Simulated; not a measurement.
The structure comes from a relaxation in the same program, started in the fluorite type, and has space group Fm-3m. Whether it is a known phase or the ground state wasn't checked.

P₂W: DFT, PBE, all-electron LAPW, scalar-relativistic.

```yaml
crystal:
  lattice:
    - [0.0, 2.9311164723, 2.9311164723]
    - [2.9311164723, 0.0, 2.9311164723]
    - [2.9311164723, 2.9311164723, 0.0]
  atoms:
    - { symbol: W, position: [0.0, 0.0, 0.0] }
    - { symbol: P, position: [0.25, 0.25, 0.25] }
    - { symbol: P, position: [0.75, 0.75, 0.75] }
kpoints:
  mp_grid: { grid: [12, 12, 12] }
  band_path:
    path:
      - [0.0, 0.0, 0.0]
      - [0.5, 0.0, 0.5]
      - [0.625, 0.25, 0.625]
      - [0.375, 0.375, 0.75]
      - [0.0, 0.0, 0.0]
      - [0.5, 0.5, 0.5]
      - [0.5, 0.25, 0.75]
      - [0.5, 0.0, 0.5]
    npoints: 8
scf:
  occupations: { method: fermi_dirac, width: 0.03 }
hamiltonian:
  xc: pbe
  pseudopotentials: { kind: all_electron, lapw: { basis_error: 0.001 } }
output:
  forces: true
  stress: true
  eigenvalues: true
  populations: true
  dos: { projected: true, de: 0.2, e_range: [-14, 8] }
```

Output:

```
W: projections on atomic orbitals take those of the free atom 1s2 2s2 2p6 3s2 3p6 3d10 4s2 4p6 4d10 4f14 5s2 5p6 5d4 6s2, of charge +0.00 (hamiltonian.pseudopotentials.projection_atoms)
P: projections on atomic orbitals take those of the free atom 1s2 2s2 2p6 3s2 3p3, of charge +0.00 (hamiltonian.pseudopotentials.projection_atoms)
LAPW: plane waves up to 8.103 Å⁻¹, error target 1.0e-3 eV per atom; small_component_spin mean_spin; P in spheres of 1.097 Å, 13 of its electrons in bands, Dirac shells []; W in spheres of 1.441 Å, 38 of its electrons in bands, Dirac shells []
Engine: dft
Pseudopotentials: kind: all_electron
Pseudopotential: W, LAPW, valence charge 38, Koelling and Harmon's equation, gaussian nucleus
Pseudopotential: P, LAPW, valence charge 13, Koelling and Harmon's equation, gaussian nucleus
Functional definition: PBE
  parameter kappa = 0.804
  parameter beta = 0.06672455060314922
  exchange = pbe_x(kappa = kappa, mu = beta*pi^2/3)
  correlation = pbe_c(beta = beta)
Crystal: 3 atoms, lattice volume = 50.365 Å³
Basis set: ecut = 250.17254454700847 eV, 459 PW (Γ), exchange–correlation at level 2
Bands: 39, of which v1, the nominal top of the filled ones, is band 32 counted from 1 (31 counted from 0)
Symmetry: 48 space group operations
Space group: Fm-3m (ITA 225), of the structure as read, at distance tolerance 3.7e-5 Å
k-points: 72 of 1728
Non-local potential: W, projectors of the file, none
Non-local potential: P, projectors of the file, none
Initial density: superposition of atomic densities (chi_scale 0.1, normalization cell, long waves kept (reshape's long-wave potential 0.00 eV rms))
Initial wavefunctions: plane waves of lowest kinetic energy (no species holds an atomic orbital)
Functional: x = pbe(κ = 0.804, μ = 0.2195149727645171), c = pbe(β = 0.06672455060314922)
iter 1 solved again at ethr=6.29e-4 eV; its pass at ethr=1.00e-1 eV (dr2=4.02e-1 eV) is discarded
SCF iter   1: F=—  HF=-457819.429738 eV  |F-HF|=—  |Δ(HF+E_count)|=         —  Δρ=3.07e-2  dr2=4.03e-1  ethr=6.29e-4  ⟨swp⟩=2.4  Hψ=17988  notcnv=0
preconditioner: auto → LDOS  [metal: Δε(μ)=0.018 eV  Ē_g=19.713 eV  σ=0.030 eV  W_gap=0.14  n_scr=14 (ndim 8)  ℏωp=28.7 eV  f_vac=0.033  D(μ)=4.00/eV (n_scr^D=58)  β→1.0]
iter 2 solved again at ethr=4.08e-5 eV; its pass at ethr=6.29e-4 eV (dr2=2.61e-2 eV) is discarded
SCF iter   2: F=—  HF=-457819.317537 eV  |F-HF|=—  |Δ(HF+E_count)|=   1.12e-1  Δρ=6.68e-3  dr2=2.61e-2  ethr=4.08e-5  ⟨swp⟩=2.0  Hψ=14189  notcnv=0
SCF iter   3: F=—  HF=-457819.343870 eV  |F-HF|=—  |Δ(HF+E_count)|=   2.63e-2  Δρ=2.84e-3  dr2=5.92e-3  ethr=4.08e-5  ⟨swp⟩=2.0  Hψ=8424  notcnv=0
SCF iter   4: F=—  HF=-457819.289561 eV  |F-HF|=—  |Δ(HF+E_count)|=   5.43e-2  Δρ=1.60e-3  dr2=1.47e-3  ethr=9.25e-6  ⟨swp⟩=2.0  Hψ=7957  notcnv=0
SCF iter   5: F=—  HF=-457819.289628 eV  |F-HF|=—  |Δ(HF+E_count)|=         —  Δρ=2.27e-4  dr2=1.91e-5  ethr=2.29e-6  ⟨swp⟩=2.0  Hψ=7953  notcnv=0
the basis was enlarged: its passes take 164.7 KiB over the memory plan, 1 of 1 planned eigensolver slots
SCF iter   6: F=—  HF=-457819.289638 eV  |F-HF|=—  |Δ(HF+E_count)|=   1.03e-5  Δρ=9.72e-5  dr2=6.15e-6  ethr=2.99e-8  ⟨swp⟩=3.0  Hψ=8305  notcnv=0
SCF iter   7: F=-457819.289640 eV  HF=-457819.289640 eV  |F-HF|=1.73e-8  |Δ(HF+E_count)|=   2.12e-6  Δρ=1.20e-5  dr2=8.08e-8  ethr=9.61e-9  ⟨swp⟩=3.0  Hψ=8396  notcnv=0
SCF 1 converged in 7 iterations: F = -457819.289640 eV  dr2 = 8.08e-8
NSCF: frozen V_eff on 57 k-points
SCF converged after 7 iterations
Free energy (F): -457819.289640 eV
Harris-Foulkes:  -457819.289640 eV  (|F-HF|=1.73e-8)
Internal energy: -457819.278959 eV  (E = F + TS)
E sigma→0 (E₀):  -457819.284300 eV
Entropy (-TS):   -0.010681 eV (-3.560 meV/atom)
Fermi energy:    15.609672 eV
--- Per-component energies (eV) ---
  E_band       = -4283.934809
  E_kinetic    = 510565.809603
  E_xc         = -10096.656386
  E_electrostatic = -958288.432177  (all electrons and nuclei)
  E_smearing   = -0.010681  (= −TS)
  E_closure    = 0.000000  (closes the sum)
  E_atoms      = -457798.037151  (free atoms, spherical and without spin; not in F)
  Σ components = -457819.289640   (vs F -457819.289640, Δ=0.00e0)
  Basis errors (estimates in eV, not in F): energy 4.4e-4 per atom: plane waves 3.9e-4 (2.2e-4 summed), levels above the bands 5.3e-91, relativity 3.1e-8, radial functions 4.6e-5, core shells 5.2e-7; eigenvalues (radial functions only) 1.8e-6; not estimated: angular momenta, meshes, grids; target (lapw.basis_error) 1.0e-3; muffin-tin radii P 1.097 Å, W 1.441 Å
--- Forces (eV/Å), atoms counted from 1 ---
  atom   1  W      0.00000000    -0.00000000     0.00000000
  atom   2  P     -0.00000000    -0.00000000     0.00000000
  atom   3  P      0.00000000    -0.00000000     0.00000000
  max |Σ_I F_I| component: 3.24e-17 eV/Å
--- Stress (GPa, compression-positive) ---
        0.044115       0.000000       0.000000
        0.000000       0.044115      -0.000000
        0.000000      -0.000000       0.044115
  P = ⅓ Tr σ = 0.0441 GPa (0.441 kbar)
--- Band table (eV; the first three rows and the last of 72) ---
  k-point 0: bands = ["-217.2860", "-217.2860", "-217.2785", "-217.2785", "-217.2785", "-153.0556", "-153.0555", "-103.5468", "-103.5468", "-103.5468", "-103.5466", "-103.5466", "-103.5466", "-58.1744", "-22.4736", "-22.4736", "-22.4736", "-12.4519", "-12.4519", "-12.4519", "-12.4468", "-12.4459", "-12.4459", "-12.4459", "1.7539", "8.7768", "10.0929", "10.0929", "10.0929", "14.5771", "14.5771", "17.0308", "17.0308", "17.0308", "19.9793", "19.9793", "19.9793", "21.6641", "21.6641"]
  k-point 1: bands = ["-217.2860", "-217.2860", "-217.2785", "-217.2785", "-217.2785", "-153.0556", "-153.0555", "-103.5468", "-103.5468", "-103.5468", "-103.5466", "-103.5466", "-103.5466", "-58.1744", "-22.4756", "-22.4739", "-22.4739", "-12.4520", "-12.4519", "-12.4519", "-12.4467", "-12.4459", "-12.4459", "-12.4459", "1.8438", "8.2235", "10.1482", "10.1482", "10.7386", "14.3963", "14.3963", "16.6971", "17.1640", "17.1640", "19.1996", "19.8763", "19.8763", "21.8719", "21.8719"]
  k-point 2: bands = ["-217.2860", "-217.2860", "-217.2785", "-217.2785", "-217.2785", "-153.0556", "-153.0555", "-103.5468", "-103.5468", "-103.5468", "-103.5466", "-103.5466", "-103.5466", "-58.1743", "-22.4810", "-22.4748", "-22.4748", "-12.4520", "-12.4519", "-12.4519", "-12.4465", "-12.4461", "-12.4461", "-12.4459", "2.1069", "7.3950", "10.3032", "10.3032", "11.8099", "14.0340", "14.0340", "15.7634", "17.2189", "17.2189", "18.3307", "19.8913", "19.8913", "22.3522", "22.3522"]
  k-point 71: bands = ["-217.2860", "-217.2860", "-217.2785", "-217.2785", "-217.2785", "-153.0555", "-153.0555", "-103.5468", "-103.5468", "-103.5467", "-103.5467", "-103.5465", "-103.5465", "-58.1738", "-22.4940", "-22.4940", "-22.4846", "-12.4517", "-12.4517", "-12.4515", "-12.4468", "-12.4468", "-12.4466", "-12.4453", "5.0312", "5.0312", "9.0085", "9.6002", "12.6656", "12.6656", "13.8460", "15.4919", "16.5078", "18.6744", "19.2181", "19.2181", "22.0159", "22.1774", "22.5612"]
--- Löwdin populations: 3 sites ---
  site symbol       q [e]
     0      W     73.7464
     1      P     15.0047
     2      P     15.0047
  spilling = 0.002348 (of n_electrons = 104.000000)
```

populations.tsv:

```
# site	symbol	l	j	q
# orbitals = lowdin
# n_electrons = 104.000000
# spilling = 0.002348
# projection_atom_W: 1s2 2s2 2p6 3s2 3p6 3d10 4s2 4p6 4d10 4f14 5s2 5p6 5d4 6s2
# projection_atom_P: 1s2 2s2 2p6 3s2 3p3
0	W	0_1S	-	2.000000
0	W	0_2S	-	1.999984
0	W	0_3S	-	1.999801
0	W	0_4S	-	1.997945
0	W	0_5S	-	1.966046
0	W	0_6S	-	0.678242
0	W	1_2P	-	6.000000
0	W	1_3P	-	5.999999
0	W	1_4P	-	5.999907
0	W	1_5P	-	5.986266
0	W	2_3D	-	10.000000
0	W	2_4D	-	9.999951
0	W	2_5D	-	5.118778
0	W	3_4F	-	13.999457
1	P	0_1S	-	1.999918
1	P	0_2S	-	1.993677
1	P	0_3S	-	1.622083
1	P	1_2P	-	5.998675
1	P	1_3P	-	3.390380
2	P	0_1S	-	1.999918
2	P	0_2S	-	1.993677
2	P	0_3S	-	1.622083
2	P	1_2P	-	5.998675
2	P	1_3P	-	3.390380
```

Timing: the run behind this (3 atoms in its input) took 40 s on one thread (processor not recorded). The program was a development build.
